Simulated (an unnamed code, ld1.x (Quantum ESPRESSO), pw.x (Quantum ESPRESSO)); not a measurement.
Cr (Z = 24): does the RRKJ potential hold in the solid?

```json
{
 "Element": "chromium",
 "Generator": "ld1.x (Quantum ESPRESSO) 7.5",
 "Type": "norm-conserving RRKJ (Kleinman–Bylander form)",
 "Functional": "PBE",
 "Relativity": "scalar-relativistic",
 "Frozen core": "[Ar]",
 "Valence charge": "6",
 "Reference configuration": "3d5 4s1 4p0",
 "Partial waves": "4p (bound, empty): rc 2.85 bohr; 3d (bound): rc 1.90 bohr; 4s (bound): rc 2.65 bohr",
 "Local potential": "the s channel",
 "Core correction": "a·sin(br)/r model core inside 0.95 bohr"
}
```

Atomic tests: cutoffs needed: 50 Ry and 70 Ry (the cutoffs (Ry, on a coarse ladder) from which the occupation-weighted sum of valence levels, in a spherical-Bessel basis at the reference potential, stays within 10 and 1 mRy of its value at 400 Ry); ghost test: no extra level below or beside the all-electron valence levels (p, d, s, f tested) (spherical-Bessel basis up to 400 Ry, 20 bohr box); configuration tests: 1 of 7 tests not solved or not reliable.

Crystal test: fcc Cr in pw.x 7.5, no spin, 15³ k-points, Fermi–Dirac smearing 0.01 Ry, cutoffs 85/340 Ry. The reference is all-electron LAPW (unnamed code) with the same functional, mesh and smearing; V0 and B0 come from Birch–Murnaghan fits to the pressures at five volumes. Errors are pseudo minus all-electron; Δ is the rms difference of the E(V) curves that follow from these fits, minima aligned, over ±6 % about the mean V0. Mesh and smearing are coarse, so the numbers serve the comparison and aren't converged zero-temperature values; the lattice is a test structure that the element need not adopt. Spin polarisation and strong correlation are left out, which matters for this element.

All-electron: a0 = 3.626 Å (V0 = 11.92 Å³/atom), B0 = 234.3 GPa.

Task: How far does the potential miss the all-electron equation of state?

Result: mean pressure error (GPa): +11.88; a0 (Å): 3.684; a0 error (%): +1.59; B0 error (%): -2.9; Δ (meV/atom): 29.2. The largest radius (2.85 bohr) exceeds half the bond length (2.42 bohr), so the spheres overlap, which is one possible source of error among others. This is a poor potential for the solid. Atomic configuration tests: 1 of 7 tests not solved or not reliable.

```
V (Å³/atom)  P all-electron (GPa)  P pseudo (GPa)
     11.350                 12.72           26.79
     11.648                  5.67           18.53
     11.947                 -0.53           11.25
     12.246                 -5.97            4.81
     12.544                -10.76           -0.85
```

Task: At the middle volume, how do free energy and pressure move when the wave cutoff is lowered (ecutrho kept at four times it)?

Result:

```csv
cutoff (Ry),shift of F (meV/atom),shift of P (GPa)
38,+1195.1,-122.55
51,+24.6,-0.50
68,+3.3,-0.43
```

The run at the middle volume (120 k-points, 8 iterations) took about 12 s on one core of a shared host (Neoverse-V2, 32 threads, 247 GiB, load 22).
